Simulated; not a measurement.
# One slab under several functionals: fcc Ag (111), 5 layers

All-electron LAPW, scalar-relativistic, no spin–orbit coupling; no spin polarisation. Each functional has its own bulk lattice constant and relaxed 1×1 slab, with 16 to 20 Å of vacuum and a dipole correction.

```csv
functional,area (Å²),γ (J/m²),Φ (eV),Δd12 (%)
LDA,6.93,1.17,4.88,-0.2
PBEsol,7.12,?,?,-0.3
PBE,7.45,0.76,4.43,-0.5
r²SCAN,7.30,0.91,4.39,-0.3
```

**Question.** Give the missing entry: row "PBEsol", column "Φ (eV)".

**Answer.** 4.58.

**Question.** What belongs in the row "PBEsol", column "γ (J/m²)"?

**Answer.** 1.01.

Run times: 12 timed runs behind this took 16 s to 2.5 min of wall time each (median 53 s), on 2 threads of various Arm Neoverse and Intel Xeon processors. Shared hosts; development build.
